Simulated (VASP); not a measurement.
Input of a VASP 6.6.1 run:

File INCAR:

```
SYSTEM = AlGaN2
PREC = Accurate ; ENCUT = 600
EDIFF = 1E-7 ; ISMEAR = 0
SIGMA = 0.05 ; LREAL = .FALSE.
LASPH = .TRUE. ; NELM = 100
ALGO = Normal ; ISIF = 3
LWAVE = .FALSE. ; LCHARG = .FALSE.
GGA = CA ; IBRION = 2
NSW = 40 ; EDIFFG = -0.02
LATTICE_CONSTRAINTS = .FALSE. .FALSE. .TRUE. ; KPAR = 8
```

KPOINTS

```
regular mesh
0
G
  7 5 1
  0 0 0
```

The input POSCAR:

```
AlGaN2
1.0
    3.1377822191      0.0000000000      0.0000000000
    0.0000000000      4.4374941700      0.0000000000
    0.0000000000      0.0000000000     25.1103873197
Al N Ga
8 16 8
Direct
    0.0000000000      0.0000000000      0.0000000000
    0.5000000000      0.5000000000      0.0603469337
    0.0000000000      0.0000000000      0.1206938675
    0.5000000000      0.5000000000      0.1810408012
    0.0000000000      0.0000000000      0.2413877350
    0.5000000000      0.5000000000      0.3017346687
    0.0000000000      0.0000000000      0.3620816025
    0.5000000000      0.5000000000      0.4224285362
    0.0000000000      0.2500000000      0.0603469337
    0.5000000000      0.7500000000      0.0000000000
    0.0000000000      0.2500000000      0.1810408012
    0.5000000000      0.7500000000      0.1206938675
    0.0000000000      0.2500000000      0.3017346687
    0.5000000000      0.7500000000      0.2413877350
    0.0000000000      0.2500000000      0.4224285362
    0.5000000000      0.7500000000      0.3620816025
    0.0000000000      0.2500000000      0.5474285362
    0.5000000000      0.7500000000      0.4827754699
    0.0000000000      0.2500000000      0.6767346687
    0.5000000000      0.7500000000      0.6120816025
    0.0000000000      0.2500000000      0.8060408012
    0.5000000000      0.7500000000      0.7413877350
    0.0000000000      0.2500000000      0.9353469337
    0.5000000000      0.7500000000      0.8706938675
    0.0000000000      0.0000000000      0.4827754699
    0.5000000000      0.5000000000      0.5474285362
    0.0000000000      0.0000000000      0.6120816025
    0.5000000000      0.5000000000      0.6767346687
    0.0000000000      0.0000000000      0.7413877350
    0.5000000000      0.5000000000      0.8060408012
    0.0000000000      0.0000000000      0.8706938675
    0.5000000000      0.5000000000      0.9353469337
```

Potentials or basis: VASP PAW LDA potentials, release 64 (Al, N, Ga_d).

Command:

```sh
$ cat potpaw_LDA.64/Al/POTCAR potpaw_LDA.64/N/POTCAR potpaw_LDA.64/Ga_d/POTCAR > POTCAR
$ mpirun -np 8 vasp_std > vasp.out
```

(1) Estimate the band gap on the k mesh.

(2) Predict the relaxed volume.

(3) What does it give for the relaxed cell?

Answers

(1) 2.37 eV, direct.

(2) 10.80 Å³/atom.

(3) a = 3.138 Å, b = 4.437 Å, c = 24.831 Å, α = 90.00°, β = 90.00°, γ = 90.00°.

Run time: the LDA cell relaxation behind this (32 atoms in its input) took 52 min on 8 MPI ranks of Intel Xeon Platinum 8488C (Sapphire Rapids). The host was shared, so the time is rough.
